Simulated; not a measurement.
All numbers below come from DFT PBE, scalar-relativistic, plane waves, PAW. All cells share a 420 eV cutoff and Γ-centred k meshes spaced at most about 0.3 Å⁻¹ (about 0.25 or finer for metals, 2π included). No spin polarisation.

Temperature and zero-point effects are left out.

Two relaxed structures of Hf₃Si₂N:

A.

```yaml
crystal:
  lattice:
    - [2.98956, 1.72603, 3.13130]
    - [-2.98956, 1.72603, 3.13130]
    - [0.00000, -3.45205, 3.13130]
  atoms:
    - { symbol: Hf, position: [0.00000, 0.50000, 0.00000] }
    - { symbol: Hf, position: [0.50000, 0.00000, 0.00000] }
    - { symbol: Hf, position: [0.00000, 0.00000, 0.50000] }
    - { symbol: Si, position: [0.61790, 0.61790, 0.61790] }
    - { symbol: Si, position: [0.38210, 0.38210, 0.38210] }
    - { symbol: N, position: [0.00000, 0.00000, 0.00000] }
```

B.

```yaml
crystal:
  lattice:
    - [3.12731, 0.00000, 0.00000]
    - [0.00000, 3.12731, 0.00000]
    - [0.00000, 0.00000, 10.58893]
  atoms:
    - { symbol: Hf, position: [0.00000, 0.00000, 0.62023] }
    - { symbol: Hf, position: [0.00000, 0.00000, 0.26980] }
    - { symbol: Hf, position: [0.50000, 0.50000, 0.83948] }
    - { symbol: Si, position: [0.00000, 0.00000, 0.01393] }
    - { symbol: Si, position: [0.50000, 0.50000, 0.46585] }
    - { symbol: N, position: [0.50000, 0.50000, 0.29071] }
```

**Question.** Which would you expect to be lower, and how large is the difference?

**Answer.** A is lower, by 50 meV/atom. A has space group R-3m (No. 166), 16.2 Å³/atom and no gap on its mesh; B has space group P4mm (No. 99), 17.3 Å³/atom and no gap. Counting Hf or Si atoms around N (for each partner element, those within 1.25 times its shortest distance or 1.15 times the sum of covalent radii, where it is the nearest in units of that sum or under 1.3), A has N 6 and B has N 5. A holds Si–Si pairs (shortest 2.22 Å); in B the shortest Si–Si distance is 3.13 Å. The denser one is the lower, and pressure would at first widen the difference. In A, Hf has 2 N at 2.33 Å, 2 Si at 2.66 Å and 4 Hf at 2.99 Å; Si has 1 Si at 2.22 Å and 3 Hf at 2.66 Å; N is surrounded by 6 Hf at 2.33 Å. In B, around Hf on its first site lie 4 Si at 2.75 Å and 8 Hf at 3.13–3.21 Å; Si on its first site has 1 Hf at 2.71 Å, 4 Hf at 2.88 Å and 4 Si at 3.13 Å; around N lie 1 Si at 1.85 Å and 4 Hf at 2.22 Å; 3 more sites not described. Both come from invented guesses.

These runs have no spin–orbit coupling, which can matter for Hf. Cells relaxed within their symmetry can be saddle points.
